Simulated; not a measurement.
# Which of these structures of ZrS2 lies lowest?

Theory: DFT, PBE, all-electron LAPW, scalar-relativistic.

Each cell is taken as listed (from a database or a relaxation; residual pressures are under 0.6 GPa and forces under 0.08 eV/Å), on meshes of about 0.2 Å⁻¹ spacing; energies are extrapolated to zero smearing, with no zero-point or thermal terms. Other structures, the observed one among them, may be missing from this set and lie lower. No run is spin-polarised.

(1) Order the structures by energy per atom, lowest first, and give the differences.
A.
```cif
data_structure
_symmetry_space_group_name_H-M 'Fm-3m'
_symmetry_Int_Tables_number 225
_cell_length_a 6.2629
_cell_length_b 6.2629
_cell_length_c 6.2629
_cell_angle_alpha 90.000
_cell_angle_beta 90.000
_cell_angle_gamma 90.000
_cell_volume 245.66
loop_
_atom_site_label
_atom_site_type_symbol
_atom_site_symmetry_multiplicity
_atom_site_Wyckoff_symbol
_atom_site_fract_x
_atom_site_fract_y
_atom_site_fract_z
_atom_site_occupancy
Zr1 Zr 4 a 0.00000 0.00000 0.00000 1
S1 S 8 c 0.25000 0.75000 0.75000 1
```
(fluorite type, relaxed by us; 12×12×12 mesh on the primitive cell, smearing 0.05 eV, P = 0.0 GPa)
B.
```
Zr S
1.0
     3.68520    0.00000    0.00000
    -1.84260    3.19148    0.00000
     0.00000    0.00000    6.75584
Zr S
1 2
Direct
  0.00000 0.00000 0.00000
  0.33333 0.66667 0.21439
  0.66667 0.33333 0.78561
```
(CdI2 type, relaxed by us; 12×12×7 mesh on the primitive cell, smearing 0.05 eV, P = 0.0 GPa)

## Answers

(1) B (0 meV/atom), A (282 meV/atom).

Of two timed runs behind this (inputs of 3 atoms), the shorter needed 45 s of wall time and the longer 48 s, on one thread (processor not recorded). The program was a development build.
